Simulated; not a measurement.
## Notes on SeBr

```yaml
crystal:
  lattice:
    - [-14.00295, 0.01747, 0.01719]
    - [0.00094, -3.34472, 2.64848]
    - [-0.00743, 3.34421, 2.64784]
  atoms:
    - { symbol: Br, position: [0.82823, 0.94278, 0.05470] }
    - { symbol: Br, position: [0.16845, 0.06183, 0.97752] }
    - { symbol: Br, position: [0.67226, 0.43458, 0.53679] }
    - { symbol: Br, position: [0.32542, 0.55680, 0.46181] }
    - { symbol: Se, position: [0.95680, 0.18029, 0.44601] }
    - { symbol: Se, position: [0.05499, 0.45797, 0.18999] }
    - { symbol: Se, position: [0.55731, 0.68236, 0.93975] }
    - { symbol: Se, position: [0.45075, 0.95610, 0.72222] }
```

Single point with r2SCAN, no spin polarisation. Cutoff 500 eV, PAW datasets, 2×4×4 Γ-centred k mesh, fermi-dirac filling (width 0.1 eV).

- Forces: The largest is on Se5: 0.96 eV/Å, components (0.91, -0.24, -0.18). It makes 113° with the line to a nearest neighbour, Se6 at 2.25 Å.
- Contacts: Se–Se at 2.23 Å: least valence density 0.84 e/Å³ and ELF 0.71 there, a shared, covalent-like contact. These are pseudo-fields; inside the PAW spheres they differ from the all-electron ones.
- Formation energy: -0.07 eV an atom against the elements' usual phases (free molecules for gases, crystals otherwise, with no correction for O₂ or N₂), so it is bound against them; other compounds may still compete. Relaxing would lower it.
- Stress: The pressure is 0.3 GPa (compression positive), so with the atoms held at these fractions the cell is close to zero pressure; the forces are large, so a full relaxation may end otherwise. The principal stresses -1.4, 0.6, 1.7 GPa differ, so its shape would change too.
- Band edges: Within 0.7 eV of the edges, the states project mainly on Br p (51 %) and Se p (46 %) below the gap and on Se p (56 %) and Br p (38 %) above it.
- Electronic structure: The gap is 1.41 eV, indirect (the least direct gap found is 1.58 eV).

Origin: a known structure type with other elements, at an estimated volume, so it need not be a known compound.

The run behind this (8 atoms in its input) took 72 s of wall time on one thread (processor not recorded). The program was a development build.
